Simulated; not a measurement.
Method: DFT PBE, scalar-relativistic, plane waves, PAW. All cells share a 420 eV cutoff and Γ-centred k meshes spaced about 0.3 Å⁻¹ or finer (0.25 for metals, 2π included). No spin polarisation.

These are static total energies at zero pressure.

Two forms of HfZrSe₃ were relaxed alike.

A.

Space group P3m1 (No. 156). a = 3.842 Å, b = 3.842 Å, c = 10.021 Å, α = 90.00°, β = 90.00°, γ = 120.00°
```csv
atom,site,symmetry,x,y,z
Zr,1b,3m.,0.3333,0.6667,0.4825
Hf,1a,3m.,0.0000,0.0000,0.1696
Se,1b,3m.,0.3333,0.6667,0.0172
Se,1c,3m.,0.6667,0.3333,0.3235
Se,1a,3m.,0.0000,0.0000,0.6372
```

B.

Space group P3m1 (No. 156). a = 3.758 Å, b = 3.758 Å, c = 10.132 Å, α = 90.00°, β = 90.00°, γ = 120.00°
```json
{"atom": "Zr", "site": "1b", "symmetry": "3m.", "x": "0.3333", "y": "0.6667", "z": "0.4813"}
{"atom": "Hf", "site": "1a", "symmetry": "3m.", "x": "0.0000", "y": "0.0000", "z": "0.1559"}
{"atom": "Se", "site": "1b", "symmetry": "3m.", "x": "0.3333", "y": "0.6667", "z": "0.0006"}
{"atom": "Se", "site": "1c", "symmetry": "3m.", "x": "0.6667", "y": "0.3333", "z": "0.3146"}
{"atom": "Se", "site": "1c", "symmetry": "3m.", "x": "0.6667", "y": "0.3333", "z": "0.6427"}
```

Question: Which would you expect to be lower, and how large is the difference?

Answer: A is lower, by 11 meV/atom. A has space group P3m1 (No. 156), 25.6 Å³/atom and no gap on its mesh; B has space group P3m1 (No. 156), 24.8 Å³/atom and no gap. In A, around Zr lie 6 Se at 2.71–2.73 Å, 3 Hf at 3.84 Å and 6 Zr at 3.84 Å; Hf is surrounded by 6 Se at 2.69–2.70 Å, 3 Zr at 3.84 Å and 6 Hf at 3.84 Å; around Se on its first site lie 3 Hf at 2.69 Å; 2 more sites not described. In B, Zr is surrounded by 6 Se at 2.72–2.75 Å; Hf is surrounded by 6 Se at 2.68–2.70 Å; around Se on its first site lie 3 Hf at 2.68 Å; 2 more sites not described. Both come from trial cells of a structure search, whose lowest cell (R-3, 23.6 Å³/atom) lies 97 meV/atom below the lower of the two.

For metals, differences of a few meV/atom aren't resolved. Weakly bound directions are ill-defined at this level, which has no dispersion term (P3m1 at 25.6 Å³/atom, P3m1 at 24.8 Å³/atom), and this can change margins and order among such cells. These runs have no spin–orbit coupling, which can matter for Hf. Trial moments fell under 0.15 μB along the way in P3m1; another start might hold them. Cells relaxed within their symmetry can be saddle points. Some candidate types were left out of the draw beforehand, so a known form may be missing.

Wall-clock times, where recorded: PBE single point (2 runs, 5 atoms), 38 to 43 s each; PBE cell relaxation (3 runs, 5 to 10 atoms), 5.1 to 6.7 min each. They ran on one thread of Intel Xeon Platinum 8259CL (Skylake/Cascade Lake). Launch command: `dft run input.yaml --threads 1 --pin off --max-ram 2560MiB --backend cpu --events-out ev --progress --plain --runs-dir out`. The times give a sense of scale, and aren't a controlled comparison. The hosts were shared, and the program was a development build.
